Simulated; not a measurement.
Computed with DFT PBE, scalar-relativistic, plane waves, PAW. All cells share a 420 eV cutoff and Γ-centred k meshes spaced at most about 0.3 Å⁻¹ (about 0.25 or finer for metals, 2π included). Cells run with spin keep no moment; the others have no spin polarisation.

These are static total energies at zero pressure.

Question: Order these relaxed structures of TiAsS3 by energy, lowest first, with the energy over the lowest of them.
A.

```cif
data_structure
_symmetry_space_group_name_H-M 'R-3:H'
_symmetry_Int_Tables_number 148
_cell_length_a 6.4012
_cell_length_b 6.4012
_cell_length_c 19.5207
_cell_angle_alpha 90.000
_cell_angle_beta 90.000
_cell_angle_gamma 120.000
_cell_volume 692.72
loop_
_atom_site_label
_atom_site_type_symbol
_atom_site_symmetry_multiplicity
_atom_site_Wyckoff_symbol
_atom_site_fract_x
_atom_site_fract_y
_atom_site_fract_z
_atom_site_occupancy
Ti1 Ti 6 c 0.33333 0.66667 0.01154 1
As1 As 6 c 0.00000 0.00000 0.06599 1
S1 S 18 f 0.62118 0.61333 0.07399 1
```

B.

```cif
data_structure
_symmetry_space_group_name_H-M 'R-3:H'
_symmetry_Int_Tables_number 148
_cell_length_a 6.1166
_cell_length_b 6.1166
_cell_length_c 20.8953
_cell_angle_alpha 90.000
_cell_angle_beta 90.000
_cell_angle_gamma 120.000
_cell_volume 677.02
loop_
_atom_site_label
_atom_site_type_symbol
_atom_site_symmetry_multiplicity
_atom_site_Wyckoff_symbol
_atom_site_fract_x
_atom_site_fract_y
_atom_site_fract_z
_atom_site_occupancy
Ti1 Ti 6 c 0.66667 0.33333 0.16786 1
As1 As 6 c 0.33333 0.66667 0.05598 1
S1 S 18 f 0.98525 0.31646 0.23446 1
```

C.

```cif
data_structure
_symmetry_space_group_name_H-M 'C2/m'
_symmetry_Int_Tables_number 12
_cell_length_a 7.1437
_cell_length_b 10.4780
_cell_length_c 7.1247
_cell_angle_alpha 90.000
_cell_angle_beta 113.061
_cell_angle_gamma 90.000
_cell_volume 490.68
loop_
_atom_site_label
_atom_site_type_symbol
_atom_site_symmetry_multiplicity
_atom_site_Wyckoff_symbol
_atom_site_fract_x
_atom_site_fract_y
_atom_site_fract_z
_atom_site_occupancy
Ti1 Ti 4 g 0.50000 0.15242 0.00000 1
As1 As 4 i 0.08553 0.00000 0.19197 1
S1 S 8 j 0.27064 0.82163 0.19317 1
S2 S 4 i 0.67078 0.00000 0.23745 1
```

D.

```cif
data_structure
_symmetry_space_group_name_H-M 'Pm-3m'
_symmetry_Int_Tables_number 221
_cell_length_a 4.6832
_cell_length_b 4.6832
_cell_length_c 4.6832
_cell_angle_alpha 90.000
_cell_angle_beta 90.000
_cell_angle_gamma 90.000
_cell_volume 102.71
loop_
_atom_site_label
_atom_site_type_symbol
_atom_site_symmetry_multiplicity
_atom_site_Wyckoff_symbol
_atom_site_fract_x
_atom_site_fract_y
_atom_site_fract_z
_atom_site_occupancy
Ti1 Ti 1 b 0.50000 0.50000 0.50000 1
As1 As 1 a 0.00000 0.00000 0.00000 1
S1 S 3 c 0.50000 0.00000 0.50000 1
```

Answer: C (0 meV/atom), B (25 meV/atom), A (49 meV/atom), D (640 meV/atom). Forms: C C2/m; B R-3; A R-3; D cubic perovskite type, Pm-3m. Counting S atoms around As and Ti (those within 1.25 times the shortest such distance or 1.15 times the sum of covalent radii, 1.27 where that leaves under three; a plus sign parts nearer from farther groups; the shortest distance is added where it exceeds 1.18 times the sum of covalent radii): C has Ti 2+4, As 2; B has Ti 6, As 3; A has Ti 6, As 3; D has Ti 6, As 12 from 3.3 Å. C holds As–As pairs (shortest 2.52 Å); A holds As–As pairs (shortest 2.58 Å) (bonds between like non-metal atoms; other contacts aren't counted). All come from invented guesses.

The k mesh leaves some 4 meV/atom of noise in the energy of each metallic cell. No dispersion correction is applied, so the spacing and binding between layers, chains or molecules are poorly described (C2/m, R-3 at 22.6 Å³/atom, R-3 at 23.1 Å³/atom), and this can change margins and order among such cells. Cells relaxed within their symmetry can be saddle points. Some candidate types were left out of the draw beforehand, so a known form may be missing.
